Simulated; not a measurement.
**CsCl, a known structure type with other elements, at an estimated volume**

```
Cs Cl
1.0
     0.00000    3.36059    3.36059
     3.36059    0.00000    3.36059
     3.36059    3.36059    0.00000
Cs Cl
1 1
Cartesian
  0.0000 0.0000 0.0000
  3.3606 3.3606 3.3606
```

Single point with PBE, spin-orbit coupling. Cutoff 420 eV, PAW datasets, 7×7×7 Γ-centred k mesh, fermi-dirac filling (width 0.1 eV).

The state carries no moments; the state need not be the lowest.

- Charges: Bader charges in e: Cs +0.83, Cl -0.83. In the mean Cs gives up most and Cl takes most.
- Stress: The pressure is 2.8 GPa (compression positive), so with the atoms held at these fractions the cell would first expand.
- Formation energy: -1.96 eV an atom against the elements' usual phases (free molecules for gases, crystals otherwise, with no correction for O₂ or N₂), so it is bound against them; other compounds may still compete. Relaxing would lower it.
- Electronic structure: The gap is 5.18 eV, indirect (the least direct gap found is 5.26 eV). A semilocal functional usually gives too small a gap.

Origin: a known structure type with other elements, at an estimated volume, so it need not be a known compound.

The run behind this (2 atoms in its input) needed 14 s (wall time) on 2 threads (processor not recorded). The program was a development build.
